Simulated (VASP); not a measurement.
# CaSe (Fm-3m) in VASP: further runs, part 2 of 2

VASP 6.6.1. Earlier steps stand in the parts before.

### 3 Relaxation of cell and atoms, PBE

This run uses another cell than the first one, of 25.61 Å³/atom.

File INCAR:

```
PREC     = Accurate       # precision mode
ENCUT    = 500            # plane-wave cutoff, eV
EDIFF    = 1E-7           # SCF threshold, eV
ISMEAR   = -1             # smearing method
SIGMA    = 0.1            # smearing width, eV
LREAL    = False          # projectors in reciprocal space
LASPH    = True           # aspherical terms in the spheres
NELM     = 120            # most SCF steps
ALGO     = Normal         # electronic algorithm
ISIF     = 3              # what is computed and relaxed
LWAVE    = False          # write WAVECAR
LCHARG   = False          # write CHGCAR
GGA      = PE             # functional
IBRION   = 2              # ionic algorithm
NSW      = 60             # ionic steps
EDIFFG   = -0.01          # ionic threshold
GGA_COMPAT= False        
NELMIN   = 4
```

File KPOINTS:

```
Automatic mesh
0
Gamma
  8 8 8
```

File POSCAR:

```
CaSe
1.0
    0.0000000000      2.9476520000      2.9476520000
    2.9476520000      0.0000000000      2.9476520000
    2.9476520000      2.9476520000      0.0000000000
Ca Se
1 1
Direct
    0.0000000000      0.0000000000      0.0000000000
    0.5000000000      0.5000000000      0.5000000000
```

Potentials or basis: VASP PAW PBE potentials, release 64 (Ca_sv, Se).

Command:

```bash
$ cat potpaw_PBE.64/Ca_sv/POTCAR potpaw_PBE.64/Se/POTCAR > POTCAR
$ mpirun -np 1 vasp_std > vasp.out
```

OUTCAR:

```text
PREC = Accurate
   ENCUT = 500
   EDIFF = 1E-7
   ISMEAR = -1
   LREAL = False
   LASPH = True
   NELM = 120
   ISIF = 3
   GGA = PE
   IBRION = 2
   NSW = 60
   EDIFFG = -0.01
   NELMIN = 4

 ion  position               nearest neighbor table
   1  0.000  0.000  0.000-   2 2.95   2 2.95   2 2.95   2 2.95   2 2.95   2 2.95
   2  0.500  0.500  0.500-   1 2.95   1 2.95   1 2.95   1 2.95   1 2.95   1 2.95

  LATTYP: Found a face centered cubic cell.
 ALAT       =     5.8953040000

  Lattice vectors:

 A1 = (   0.0000000000,   2.9476520000,   2.9476520000)
 A2 = (   2.9476520000,   0.0000000000,   2.9476520000)
 A3 = (   2.9476520000,   2.9476520000,   0.0000000000)

Analysis of symmetry for initial positions (statically):
=====================================================================
 Subroutine PRICEL returns:
 Original cell was already a primitive cell.

 Routine SETGRP: Setting up the symmetry group for a
 face centered cubic supercell.

 Subroutine GETGRP returns: Found 48 space group operations
 (whereof 48 operations were pure point group operations)
 out of a pool of 48 trial point group operations.

The static configuration has the point symmetry O_h .

Analysis of symmetry for dynamics (positions and initial velocities):
=====================================================================
 Subroutine PRICEL returns:
 Original cell was already a primitive cell.

 Routine SETGRP: Setting up the symmetry group for a
 face centered cubic supercell.

 Subroutine GETGRP returns: Found 48 space group operations
 (whereof 48 operations were pure point group operations)
 out of a pool of 48 trial point group operations.

The dynamic configuration has the point symmetry O_h .

 Subroutine INISYM returns: Found 48 space group operations
 (whereof 48 operations are pure point group operations),
 and found     1 'primitive' translations

----------------------------------------------------------------------------------------

                                     Primitive cell

  volume of cell :      51.2222

  direct lattice vectors                    reciprocal lattice vectors
[... 99 lines left out ...]
   NUPDOWN=      -1.0000    fix difference up-down
   EMIN   =  10.00;   EMAX   =-10.00  energy-range for DOS
   EFERMI =   0.00;   METHOD = LEGACY
   ISMEAR =    -1;   SIGMA  =   0.10  broadening in eV -4-tet -1-fermi 0-gaus
   EFERMI_NEDOS =   21; number of points for ismear=-14 and -15
   IALGO  =     38    algorithm
   IMIX   =      4    mixing-type and parameters
     AMIX     =   0.40;   BMIX     =  1.00
     AMIX_MAG =   1.60;   BMIX_MAG =  1.00
  volume/ion in A,a.u.               =      25.61       172.83
  Fermi-wavevector in a.u.,A,eV,Ry     =   1.110781  2.099073 16.787350  1.233835
  Thomas-Fermi vector in A             =   2.247337
   LORBIT       =      0    0 simple, 1 ext, 2 COOP (PROOUT), +10 PAW based schemes
   GGA     = PE    functional components
   LHFCALC =     F    Hartree Fock is set to
   AEXX    =    0.0000 exact exchange contribution
   IVDW    =     0    specifies the selected vdW correction
   LEPSILON=     F    determine dielectric tensor
   LRPA    =     F    only Hartree local field effects (RPA)
 conjugate gradient relaxation of ions
 non-spin polarized calculation
  energy-cutoff  :      500.00
  volume of cell :       51.22
 maximum number of plane-waves:      1316
   NGX = 15   NGY = 15   NGZ = 15

--------------------------------------- Ionic step        1  -------------------------------------------

 number of electron      15.9999996 magnetization

 Free energy of the ion-electron system (eV)
  ---------------------------------------------------
  ext. energy  EPLUGINS =         0.00000000
  ---------------------------------------------------
  free energy    TOTEN  =        -9.47542545 eV

  energy without entropy =       -9.47542334  energy(sigma->0) =       -9.47542439

 E-fermi :   3.5329     XC(G=0):  -9.1982

 val. band max:        2.5172392519   @ k =   0.0000   0.0000   0.0000
 cond. band min:       4.5163001979   @ k =   0.5000   0.5000   0.0000
 fundamental gap:      1.9990609459
 Fermi energy:         3.5329197608

 k-point     1 :       0.0000    0.0000    0.0000
  band No.  band energies     occupation
      1     -37.2012      2.00000
      2     -18.1969      2.00000
      3     -18.1969      2.00000
      4     -18.1969      2.00000
      5      -9.3173      2.00000
      6       2.5172      1.99992
      7       2.5172      1.99992
      8       2.5172      1.99992
      9       5.9136      0.00000
     10       6.2198      0.00000
     11       6.2198      0.00000
     12       6.2198      0.00000
[... 416 lines left out ...]
--------------------------------------- Ionic step        3  -------------------------------------------

 number of electron      16.0000004 magnetization

 Free energy of the ion-electron system (eV)
  ---------------------------------------------------
  ext. energy  EPLUGINS =         0.00000000
  ---------------------------------------------------
  free energy    TOTEN  =        -9.48540686 eV

  energy without entropy =       -9.48540531  energy(sigma->0) =       -9.48540608

 E-fermi :   3.3366     XC(G=0):  -9.0507

 val. band max:        2.2768903984   @ k =   0.0000   0.0000   0.0000
 cond. band min:       4.3582203925   @ k =   0.5000   0.5000   0.0000
 fundamental gap:      2.0813299941
 Fermi energy:         3.3365514098

 k-point     1 :       0.0000    0.0000    0.0000
  band No.  band energies     occupation
      1     -37.5487      2.00000
      2     -18.5379      2.00000
      3     -18.5379      2.00000
      4     -18.5379      2.00000
      5      -9.4371      2.00000
      6       2.2769      1.99995
      7       2.2769      1.99995
      8       2.2769      1.99995
      9       5.4864      0.00000
     10       5.9900      0.00000
     11       5.9900      0.00000
     12       5.9900      0.00000
[... 374 lines left out ...]
  FREE ENERGIE OF THE ION-ELECTRON SYSTEM (eV)
  ---------------------------------------------------
  free  energy   TOTEN  =        -9.4854068587 eV

  energy  without entropy=       -9.4854053102  energy(sigma->0) =       -9.48540608

 reached required accuracy - stopping structural energy minimisation
```

It took 87 s on 1 thread of Intel Xeon 8259CL, shared host; peak memory 0.15 GiB.

Results:

```yaml
Free_energy: -9.4854 eV
Relaxed_volume: 26.52 Å³/atom
Relaxed_cell: a = 4.218 Å, b = 4.218 Å, c = 4.218 Å, α = 60.00°, β = 60.00°, γ = 60.00°
Space_group_after_relaxing_to_0.1_Å: Fm-3m (No. 225)
Energy_gained_by_relaxing: 5.0 meV/atom
Ionic_steps: 3
Pressure_after_relaxing: 0.0 GPa
Band_gap_on_the_k_mesh: 2.08 eV (least direct gap 2.99 eV)
```

Step by step:
| step | energy change (eV) | largest force (eV/Å) | pressure (GPa) | volume (Å³) |
| --- | --- | --- | --- | --- |
| 1 | 0.0000 | 0.0000 | 1.80 | 51.22 |
| 2 | -0.0097 | 0.0000 | -0.30 | 53.39 |
| 3 | -0.0100 | 0.0000 | 0.00 | 53.05 |

Final structure:
```cif
data_structure
_symmetry_space_group_name_H-M 'P 1'
_symmetry_Int_Tables_number 1
_cell_length_a 4.2175
_cell_length_b 4.2175
_cell_length_c 4.2175
_cell_angle_alpha 60.000
_cell_angle_beta 60.000
_cell_angle_gamma 60.000
_cell_volume 53.05
loop_
_atom_site_label
_atom_site_type_symbol
_atom_site_fract_x
_atom_site_fract_y
_atom_site_fract_z
_atom_site_occupancy
Ca1 Ca 0.00000 0.00000 0.00000 1
Se1 Se 0.50000 0.50000 0.50000 1
```

### 4 Against experiment

Step 2. Against the measured gap of CaSe, 3.85 eV (indirect; 2 K; a printed reference work, monograph, original work of 1988), the calculated 2.08 eV is off by -1.77 eV. Spin-orbit coupling on Se is left out. The value is that of PBE on a finite k mesh, which can miss the band edges, without temperature or zero-point motion. Semilocal functionals fall short of measured gaps as a rule.
